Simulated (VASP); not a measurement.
Wanted: the native input for a VASP 6.6.1 run.

- Task: relaxation of cell and atoms
- Functional: PBE
- Potentials or basis: VASP PAW PBE potentials, release 64 (Mg, Se)
- Cutoff: 520 eV
- k mesh: 8 × 8 × 8
- Occupations: gaussian, width 0.03 eV
- Spin: no spin polarisation
- Further INCAR settings: ALGO = Normal; EDIFF = 1e-07; IBRION = 2; POTIM = 0.3; EDIFFG = -0.005; NSW = 60; ISIF = 3

The structure of MgSe lies in POSCAR:

```
MgSe                                    
1.0
   -0.0000000000      2.7519322251      2.7519322251
    2.7519322251      0.0000000000      2.7519322251
    2.7519322251      2.7519322251     -0.0000000000
  Mg              Se            
     1     1
Direct
     0.5000000000000000    0.5000000000000000    0.5000000000000000
     0.0000000000000000    0.0000000000000000    1.0000000000000000
```

The cell was built by a generator and needn't be a form met in nature.

One way to write it, as run:

INCAR

```
SYSTEM = MgSe
  PREC = Accurate
  ENCUT = 520
  EDIFF = 1E-7
  ISMEAR = 0
  SIGMA = 0.03
  LREAL = .False.
  LASPH = .True.
  NELM = 120
  ALGO = Normal
  ISIF = 3
  LWAVE = .False.
  LCHARG = .False.
  GGA = PE
  IBRION = 2
  NSW = 60
  EDIFFG = -0.005
  POTIM = 0.3
```

KPOINTS

```
regular mesh
0
Gamma
  8 8 8
  0 0 0
```

Potentials or basis: VASP PAW PBE potentials, release 64 (Mg, Se).

Command:

```console
$ cat potpaw_PBE.64/Mg/POTCAR potpaw_PBE.64/Se/POTCAR > POTCAR
$ mpirun -np 1 vasp_std > vasp.out
```

Results of the run:

| Property | Result |
| --- | --- |
| Pressure after relaxing | 0.0 GPa |
| Band gap on the k mesh | 1.75 eV, indirect (least direct gap 2.41 eV) |

Caveat: the relaxation stopped at its first step, so nothing moved.

Wall time 7.4 s on 1 thread of AMD EPYC 9R45 96-Core Processor (Zen 5), with other jobs on the host, peak memory 0.14 GiB.
